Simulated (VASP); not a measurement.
Rh (an interface model): single point with PBE

The system is Rh (an interface model).

```
Rh
1.0
     2.70764    0.00000    0.00000
    -1.35382    2.34488    0.00000
     0.00000    0.00000   26.54917
Rh
12
Direct
  0.00000 0.00000 0.00000
  0.33333 0.66667 0.08356
  0.66667 0.33333 0.16659
  0.00000 0.00000 0.25000
  0.33333 0.66667 0.33341
  0.66667 0.33333 0.41644
  0.00000 0.00000 0.50000
  0.66667 0.33333 0.58356
  0.33333 0.66667 0.66659
  0.00000 0.00000 0.75000
  0.66667 0.33333 0.83341
  0.33333 0.66667 0.91644
```

The cell was built by a generator and needn't be a form met in nature.

```yaml
Program: VASP 6.6.1
Task: single point
Functional: PBE
Potentials_or_basis: VASP PAW PBE potentials, release 64 (Rh_pv)
Cutoff: 520 eV
k_mesh: 20 × 20 × 3
Occupations: methfessel-paxton, width 0.1 eV
Spin: no spin polarisation
Dipole_correction: no
Further_INCAR_settings: ALGO = Normal; EDIFF = 1e-06
```

| Property | Result |
| --- | --- |
| Pressure | 0.1 GPa |
| Largest force | 0.009 eV/Å |
| Band gap on the k mesh | none (metal or under the smearing width) |

Forces on the atoms (eV/Å):
```
Rh   0.000  0.000  0.000
Rh   0.000  0.000  0.002
Rh   0.000  0.000  0.009
Rh   0.000  0.000  0.000
Rh   0.000  0.000 -0.009
Rh   0.000  0.000 -0.002
Rh   0.000  0.000  0.000
Rh   0.000  0.000  0.002
Rh   0.000  0.000  0.009
Rh   0.000  0.000  0.000
Rh   0.000  0.000 -0.009
Rh   0.000  0.000 -0.002
```

Stress tensor (GPa, compression positive):
```
 0.13  0.00  0.00
 0.00  0.13  0.00
 0.00  0.00 -0.01
```

Levels at points of the mesh, in eV from the Fermi level:
```
           k point  band 86  band 87  band 88  band 89  band 90  band 91
(0.00, 0.00, 0.00)    -1.01    -1.01    -0.99    -0.99    -0.94    -0.94
(0.50, 0.00, 0.00)     0.60     0.60     0.65     0.67     0.68     0.72
```

It took 7.5 min on 4 MPI ranks on Intel(R) Xeon(R) Platinum 8375C CPU @ 2.90GHz (Ice Lake), with other jobs on the host, peak memory 0.98 GiB a rank.
